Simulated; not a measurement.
Computed with DFT PBE, scalar-relativistic, plane waves, PAW. Settings: cutoff 420 eV, Γ-centred meshes spaced at most about 0.3 Å⁻¹, and about 0.25 Å⁻¹ or finer for metals (2π included), Gaussian smearing. Collinear spin in cells that started with moments and kept them past the coarse steps, no spin elsewhere.

All energies are static (0 K, no zero-point motion). All come from trial cells, and lower structures may exist.

Problem. Order these relaxed structures of ZnRuC6N6 by energy, lowest first, with the energy over the lowest of them.
1. Space group Fm-3m (No. 225), cubic, a = 10.696 Å. Zn is surrounded by 6 N at 2.14 Å; Ru is surrounded by 6 C at 2.04 Å; around C lie 1 N at 1.17 Å and 1 Ru at 2.04 Å; N has 1 C at 1.17 Å and 1 Zn at 2.14 Å.
2. Space group Fm-3m (No. 225), cubic, a = 10.728 Å. Zn has 6 C at 2.20 Å; Ru is surrounded by 6 N at 1.99 Å; around C lie 1 N at 1.17 Å and 1 Zn at 2.20 Å; N has 1 C at 1.17 Å and 1 Ru at 1.99 Å.

Solution. 1 (0 meV/atom), 2 (163 meV/atom). Forms: 1 Fm-3m, moments up to 0.9 μB; 2 Fm-3m, moments up to 0.9 μB. Even the lowest lies +0.48 eV/atom against the elements.

Another magnetic order may lie lower. Cells relaxed within their symmetry can be saddle points. Some candidate types were left out of the draw beforehand, so a known form may be missing.

Cost: of two of the runs behind this (PBE cell relaxation; inputs of 14 atoms), the shorter took 55 s of wall time and the longer 90 s, on one thread of AMD EPYC 9R45 (Zen 5) or Intel Xeon 6975P-C (Granite Rapids). Launch command: `dft run input.yaml --threads 1 --pin off --max-ram 2560MiB --backend cpu --events-out ev --progress --plain --runs-dir out`. The hosts were shared with other jobs. The program was a development build.
